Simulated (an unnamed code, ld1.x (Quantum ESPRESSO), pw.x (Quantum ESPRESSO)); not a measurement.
# Equation-of-state test of one RRKJ potential (Ag (Z = 47))

```
Element                 : silver
Generator               : ld1.x (Quantum ESPRESSO) 7.5
Type                    : norm-conserving RRKJ (Kleinman–Bylander form)
Functional              : LDA (PW92)
Relativity              : scalar-relativistic
Frozen core             : [Kr]
Valence charge          : 11
Reference configuration : 4d10 5s0.5 5p0.5
Partial waves           : 5p (bound): rc 2.85 bohr; 4d (bound): rc 2.00 bohr; 5s (bound): rc 2.50 bohr
Local potential         : the s channel
Core correction         : a·sin(br)/r model core, default radius (core density twice the valence density)
```

Atomic tests: cutoffs needed: 40 Ry and 60 Ry (the cutoffs (Ry, on a coarse ladder) from which the occupation-weighted sum of valence levels, in a spherical-Bessel basis at the reference potential, stays within 10 and 1 mRy of its value at 400 Ry); ghost test: no extra level below or beside the all-electron valence levels (p, d, s, f tested) (spherical-Bessel basis up to 400 Ry, 20 bohr box); configuration tests: 1 of 9 tests not solved or not reliable.

Crystal test: bcc Ag in pw.x 7.5, no spin, 14³ k-points, Fermi–Dirac smearing 0.01 Ry, cutoffs 75/300 Ry. The reference is all-electron LAPW (unnamed code) with the same functional, mesh and smearing; V0 and B0 come from Birch–Murnaghan fits to the pressures at five volumes. Errors are pseudo minus all-electron; Δ is the rms difference of the E(V) curves that follow from these fits, minima aligned, over ±6 % about the mean V0. Mesh and smearing are coarse, so the numbers serve the comparison and aren't converged zero-temperature values; the lattice is a test structure that the element need not adopt.

All-electron: a0 = 3.183 Å (V0 = 16.12 Å³/atom), B0 = 134.5 GPa.

Question: How far does the potential miss the all-electron equation of state?

Answer: mean pressure error (GPa): +5.75; a0 (Å): 3.226; a0 error (%): +1.37; B0 error (%): -6.2; Δ (meV/atom): 19.2. The largest radius (2.85 bohr) exceeds half the bond length (2.61 bohr), so the spheres overlap, which is one possible source of error among others. This is a poor potential for the solid. Atomic configuration tests: 1 of 9 tests not solved or not reliable.

| V (Å³/atom) | P all-electron (GPa) | P pseudo (GPa) |
| --- | --- | --- |
| 15.388 | 7.14 | 14.16 |
| 15.793 | 2.93 | 9.23 |
| 16.198 | -0.64 | 5.04 |
| 16.603 | -3.65 | 1.48 |
| 17.008 | -6.19 | -1.55 |

Question: At the middle volume, how do free energy and pressure move when the wave cutoff is lowered (ecutrho kept at four times it)?

Answer:

```json
{"cutoff (Ry)": "34", "shift of F (meV/atom)": "+1697.7", "shift of P (GPa)": "-129.62"}
{"cutoff (Ry)": "45", "shift of F (meV/atom)": "+26.3", "shift of P (GPa)": "-1.24"}
{"cutoff (Ry)": "60", "shift of F (meV/atom)": "+5.2", "shift of P (GPa)": "-0.55"}
```

Input at the middle volume:

```
&control
  calculation='scf', prefix='x', pseudo_dir='./', outdir='./tmp', tstress=.true., disk_io='low'
/
&system
  ibrav=0, nat=1, ntyp=1, ecutwfc=75, ecutrho=300, nbnd=13,
  occupations='smearing', smearing='fd', degauss=0.01
/
&electrons
  conv_thr=1e-09, mixing_beta=0.4, electron_maxstep=70
/
ATOMIC_SPECIES
Ag 1.0 Ag.UPF
CELL_PARAMETERS angstrom
  -1.59392225 1.59392225 1.59392225
  1.59392225 -1.59392225 1.59392225
  1.59392225 1.59392225 -1.59392225
ATOMIC_POSITIONS crystal
Ag 0.0000 0.0000 0.0000
K_POINTS automatic
14 14 14 0 0 0
```

```bash
pw.x < Ag.scf.in > Ag.scf.out
```

Lines of the output:

```
Message from routine setup:
     using ibrav=0 with symmetry is DISCOURAGED, use correct ibrav instead
     lattice parameter (alat)  =       5.2171  a.u.
     unit-cell volume          =     109.3095 (a.u.)^3
     number of electrons       =        11.00
     number of Kohn-Sham states=           13
     kinetic-energy cutoff     =      75.0000  Ry
     charge density cutoff     =     300.0000  Ry
     scf convergence threshold =      1.0E-09
     Exchange-correlation= PW
     number of k points=   104  Fermi-Dirac smearing, width (Ry)=  0.0100
     iteration #  1     ecut=    75.00 Ry     beta= 0.40
     total energy              =     -92.71593380 Ry
     estimated scf accuracy    <       0.11143854 Ry
     iteration #  2     ecut=    75.00 Ry     beta= 0.40
     total energy              =     -92.73508513 Ry
     estimated scf accuracy    <       0.00094716 Ry
     iteration #  3     ecut=    75.00 Ry     beta= 0.40
     total energy              =     -92.73526154 Ry
     estimated scf accuracy    <       0.00007152 Ry
     iteration #  4     ecut=    75.00 Ry     beta= 0.40
     total energy              =     -92.73526225 Ry
     estimated scf accuracy    <       0.00000167 Ry
     iteration #  5     ecut=    75.00 Ry     beta= 0.40
     total energy              =     -92.73526230 Ry
     estimated scf accuracy    <       0.00000002 Ry
     iteration #  6     ecut=    75.00 Ry     beta= 0.40
     the Fermi energy is    14.1508 ev
!    total energy              =     -92.73526231 Ry
     estimated scf accuracy    <          1.0E-09 Ry
     smearing contrib. (-TS)   =      -0.00167012 Ry
     The total energy is F=E-TS. E is the sum of the following terms:
     one-electron contribution =       3.83339699 Ry
     hartree contribution      =      11.10116426 Ry
     xc contribution           =     -34.57119773 Ry
     ewald contribution        =     -73.09695570 Ry
     convergence has been achieved in   6 iterations
          total   stress  (Ry/bohr**3)                   (kbar)     P=       50.43
```

The run at the middle volume (104 k-points, 6 iterations) took about 11 s on one core of a shared host (Neoverse-V2, 96 threads, 742 GiB, load 61).
